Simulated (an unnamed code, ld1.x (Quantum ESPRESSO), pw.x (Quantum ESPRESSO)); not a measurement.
From atom to crystal: TM potential for ruthenium

ld1.x (Quantum ESPRESSO) 7.5 input, shortened:

```
&input
   title='Ru', zed=44., rel=1, dft='PBE', iswitch=3,
   config='[Kr] 4d7 5s1 5p0'
 /
 &inputp
   pseudotype=2, tm=.true., lloc=0,
   nlcc=.false.
 /
3
5P  2  1   0.00   0.00  2.60  2.60  0.0
4D  3  2   7.00   0.00  1.40  1.40  0.0
5S  1  0   1.00   0.00  2.25  2.25  0.0
 &test
   configts(1)='4d7 5s1 5p0'
 /
```

Atomic tests: cutoffs needed: 55 Ry and 70 Ry (the cutoffs (Ry, on a coarse ladder) from which the occupation-weighted sum of valence levels, in a spherical-Bessel basis at the reference potential, stays within 10 and 1 mRy of its value at 400 Ry); ghost test: no extra level below or beside the all-electron valence levels (p, d, s, f tested) (spherical-Bessel basis up to 400 Ry, 20 bohr box); largest excitation error: -361 meV (all-electron minus pseudo) for 4d5 5s0 5p0, out of 7 test configurations.

Crystal test: fcc Ru in pw.x 7.5, no spin, 15³ k-points, Fermi–Dirac smearing 0.01 Ry, cutoffs 85/340 Ry. The reference is all-electron LAPW (unnamed code) with the same functional, mesh and smearing; V0 and B0 come from Birch–Murnaghan fits to the pressures at five volumes. Errors are pseudo minus all-electron; Δ is the rms difference of the E(V) curves that follow from these fits, minima aligned, over ±6 % about the mean V0. Mesh and smearing are coarse, so the numbers serve the comparison and aren't converged zero-temperature values; the lattice is a test structure that the element need not adopt.

```tsv
V (Å³/atom)	P all-electron (GPa)	P pseudo (GPa)
13.123	18.67	41.17
13.469	9.10	29.33
13.814	0.83	19.05
14.159	-6.32	10.12
14.505	-12.49	2.38
```

All-electron: a0 = 3.812 Å (V0 = 13.85 Å³/atom), B0 = 303.1 GPa.

Pseudopotential: mean pressure error (GPa): +18.45. The pressure does not cross zero within the volumes sampled, so no fit is given. This is a poor potential for the solid.

Problem. At the middle volume, how do free energy and pressure move when the wave cutoff is lowered (ecutrho kept at four times it)?

Solution.

```json
{"cutoff (Ry)": "38", "shift of F (meV/atom)": "+2121.5", "shift of P (GPa)": "-100.36"}
{"cutoff (Ry)": "51", "shift of F (meV/atom)": "+215.8", "shift of P (GPa)": "-15.99"}
{"cutoff (Ry)": "68", "shift of F (meV/atom)": "+3.3", "shift of P (GPa)": "-0.52"}
```

The run at the middle volume (120 k-points, 9 iterations) took about 18 s on one core of a shared host (Neoverse-V1, 32 threads, 247 GiB, load 20).
